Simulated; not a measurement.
# A plane-wave run on Na3Lu4S8

Input file of the program:

```yaml
crystal:
  lattice:
    - [3.761166, 6.410882, -0.248679]
    - [-3.942933, 6.515825, -0.139686]
    - [-0.061792, -2.34389, 6.886597]
  atoms:
    - { symbol: Lu, position: [0.997905, 0.001048, 0.009754] }
    - { symbol: Lu, position: [0.951359, 0.526239, 0.014022] }
    - { symbol: Lu, position: [0.511345, 0.985685, 0.999331] }
    - { symbol: Lu, position: [0.516791, 0.488976, 0.988878] }
    - { symbol: S, position: [0.132523, 0.155185, 0.804399] }
    - { symbol: S, position: [0.140671, 0.631261, 0.79897] }
    - { symbol: S, position: [0.609175, 0.137838, 0.781163] }
    - { symbol: S, position: [0.618037, 0.61805, 0.795054] }
    - { symbol: S, position: [0.365699, 0.386063, 0.211707] }
    - { symbol: S, position: [0.370962, 0.84867, 0.230316] }
    - { symbol: S, position: [0.887384, 0.356573, 0.213345] }
    - { symbol: S, position: [0.856397, 0.885757, 0.222877] }
    - { symbol: Na, position: [0.259365, 0.239138, 0.516498] }
    - { symbol: Na, position: [0.750762, 0.244318, 0.50392] }
    - { symbol: Na, position: [0.779267, 0.73981, 0.484232] }
kpoints:
  mp_grid: { grid: [3, 3, 3], shift: [0.0, 0.0, 0.5] }
magnetization:
  spin_polarized: false
scf:
  occupations: { method: fermi_dirac }
  lower_state_search: "off"
  max_iter: 200
hamiltonian:
  pseudopotentials: { kind: paw }
  xc: r2scan
total_charge: 2
basis:
  ecutwfc: 500
  fft_grid_basis: typed
output:
  forces: true
  stress: true
  eigenvalues: true
  populations: true
  elf: true
  write_potential: true
  volumetric_format: npy
  dos:
    e_range: [-12, 8]
    de: 0.05
    projected: { site_lists: { Lu: [Lu], Na: [Na], S: [S] } }
checkpoint:
  read: saved_state
```

The run starts from an earlier solution of this cell. 

Parts of the output:

```
SCF iter   1: F=-70727.9107 eV  Δρ=9.21e-4  dr2=1.53e-3  dr2_τ=3.49e-3
SCF iter   2: F=-70727.9115 eV  Δρ=3.41e-4  dr2=3.56e-4  dr2_τ=2.04e-5
SCF iter   3: F=-70727.9116 eV  Δρ=2.06e-4  dr2=1.25e-4  dr2_τ=1.10e-5
SCF iter   4: F=-70727.9118 eV  Δρ=7.91e-5  dr2=2.60e-5  dr2_τ=1.03e-6
SCF iter   5: F=-70727.9116 eV  Δρ=2.47e-5  dr2=4.09e-6  dr2_τ=9.84e-8
SCF iter   6: F=-70727.9116 eV  Δρ=9.60e-6  dr2=7.53e-7  dr2_τ=2.49e-8
SCF iter   7: F=-70727.9116 eV  Δρ=4.80e-6  dr2=1.28e-7  dr2_τ=6.50e-9
SCF iter   8: F=-70727.9116 eV  Δρ=2.08e-6  dr2=2.81e-8  dr2_τ=8.09e-10
Free energy (F): -70727.9116 eV
Harris-Foulkes:  -70727.9116 eV  (|F-HF|=2.45e-8)
Internal energy: -70727.6213 eV  (E = F + TS)
E sigma→0 (E₀):  -70727.7665 eV
Entropy (-TS):   -0.2903 eV (-19.356 meV/atom)
Fermi energy:    6.1465 eV
--- Forces (eV/Å), atoms counted from 1 ---
  atom   1  Lu     0.5273     0.1449    -0.6246
  atom   2  Lu     2.8418     2.9063     0.2218
  atom   3  Lu    -1.6006    -0.6417    -0.1327
  atom   4  Lu    -0.9077    -2.1873     1.7023
  atom   5  S     -0.2506    -0.6443     0.0252
  atom   6  S     -0.7390    -0.8048    -0.3353
  atom   7  S      1.1407    -0.0467    -0.2242
  atom   8  S     -1.3442     1.0611    -2.4967
  atom   9  S      0.1568    -0.4187    -0.2172
  atom  10  S      0.0124     0.6913    -0.1314
  atom  11  S     -0.2112    -0.4979     1.4503
  atom  12  S      0.7580     0.6210     0.7674
  atom  13  Na    -0.2283    -0.0876    -0.3456
  atom  14  Na    -0.0573     0.0734     0.0187
  atom  15  Na    -0.0980    -0.1690     0.3220
--- Stress (GPa, compression-positive) ---
        7.7516       1.8815       1.9363
        1.8815       8.0882       1.0382
        1.9363       1.0382       5.7753
  P = ⅓ Tr σ = 7.2050 GPa (72.050 kbar)
--- Löwdin populations: 15 sites ---
  site symbol       q [e]
     0     Lu     24.3106
     1     Lu     24.4112
     2     Lu     24.3293
     3     Lu     24.4710
     4      S      6.2847
     5      S      6.2797
     6      S      6.3938
     7      S      6.1994
     8      S      6.2220
     9      S      6.2926
    10      S      6.3423
    11      S      6.3184
    12     Na      8.2668
    13     Na      8.2619
    14     Na      8.2606
  spilling = 0.0021 (of n_electrons = 173.0000)
```

Origin: a cell with a point defect, so it need not be a known compound. Caveats: many states at the Fermi level without spin polarisation, so a magnetic state may lie lower; the k mesh is coarse if the cell is a metal; atoms or cell far from equilibrium; charged cell with a uniform background.

Timing: the run behind this (15 atoms in its input) took 88 s of wall time on 2 threads (processor not recorded). The program was a development build.
